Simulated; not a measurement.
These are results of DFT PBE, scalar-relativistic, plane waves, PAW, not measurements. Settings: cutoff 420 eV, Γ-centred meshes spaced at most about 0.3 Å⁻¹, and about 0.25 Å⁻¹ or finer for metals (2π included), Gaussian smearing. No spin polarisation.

These are static total energies at zero pressure.

Two relaxed structures of NaC3:

1. Space group R-3c (No. 167), trigonal, a = 5.264 Å, c = 14.940 Å. Na has 6 C at 2.68 Å; C is surrounded by 2 C at 1.41 Å and 2 Na at 2.68 Å.

2. Space group Cmcm (No. 63), orthorhombic, a = 5.134 Å, b = 10.143 Å, c = 3.760 Å. Na is surrounded by 8 C at 2.70–2.77 Å and 2 C at 3.08 Å; C on a site of symmetry m2m has 2 C at 1.58 Å, 6 C at 2.07–2.08 Å and 2 Na at 2.77 Å; C on a site of symmetry m is surrounded by 1 C at 1.40 Å, 1 C at 1.58 Å, 2 C at 2.07 Å, 2 C at 2.70 Å, 3 Na at 2.70–2.71 Å, 2 C at 3.04 Å and 1 Na at 3.08 Å.

Task: Which form is favoured at zero pressure, and by what margin per atom?

Result: Cell 1 is lower, by 163 meV/atom. Cell 1 has space group R-3c (No. 167), 14.9 Å³/atom and no gap on its mesh; cell 2 has space group Cmcm (No. 63), 12.2 Å³/atom and no gap. Counting C atoms around Na (those within 1.25 times the shortest such distance or 1.15 times the sum of covalent radii; a plus sign parts nearer from farther groups), cell 1 has Na 6 and cell 2 has Na 8+2. Cell 1 and cell 2 both hold C–C units of three or more atoms. The lower one is the more open, so pressure narrows the difference. Even the lower one lies +1.58 eV/atom against the reference forms of the elements (uncorrected), so neither is stable at this level. Both come from invented guesses. The lowest form computed isn't among them: it has space group P6/mmm (No. 191), 10.2 Å³/atom and lies 1.33 eV/atom below the best shown.

Cells relaxed within their symmetry can be saddle points. Some candidate types were left out of the draw beforehand, so a known form may be missing.
